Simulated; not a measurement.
Structures of TeSe: which is lowest?

Plane-wave DFT with scalar-relativistic PAW potentials, cutoff 500 eV, Γ-centred meshes chosen by cell and gap, Gaussian smearing with energies taken to zero width. Every cell was relaxed (cell and atoms) in a run of its own, within the symmetry of its start. Functional: r2SCAN.

Relaxed structures (starts from databases or built by putting these elements on another compound's sites):
A. P-6m2, 2 atoms in the computed cell, a = 3.834 Å, c = 4.123 Å; sites (symmetry × multiplicity) Te -6m2 × 1, Se -6m2 × 1; start: built
B. P6_3/mmc, 4 atoms in the computed cell, a = 3.939 Å, c = 7.992 Å; sites (symmetry × multiplicity) Te -3m. × 2, Se -6m2 × 2; start: built

**Question.** Rank them by energy. Could pressure change the order?

**Answer.**
```csv
structure,group,E − E(lowest) (meV/atom),V (Å³/atom),gap on mesh (eV)
B,P6_3/mmc,0.0,26.84,0.00
A,P-6m2,31,26.24,0.00
```

B is lowest, 31 meV/atom under A. The two lowest differ in volume by under 3 %, too little for a first-order estimate of what pressure does to that pair (other pairs aren't weighed here); with rigid cells even 3 % in favour of the higher one would need about 6 GPa. Other structures may lie lower than all of these, and vibrations aren't counted.

Spin-orbit coupling is left out, which matters for the bands of heavy elements.

Time and hardware: of two timed runs behind this (r2SCAN cell relaxation; inputs of 2 to 4 atoms), the shorter took 7.6 min of wall time and the longer 7.7 min, on one thread of Arm Neoverse V1 or Arm Neoverse V2. Launch command: `dft run input.yaml --threads 1 --pin off --max-ram 2560MiB --backend cpu --events-out ev --progress --plain --runs-dir out`. The hosts were shared, so the times are rough. The program was a development build.
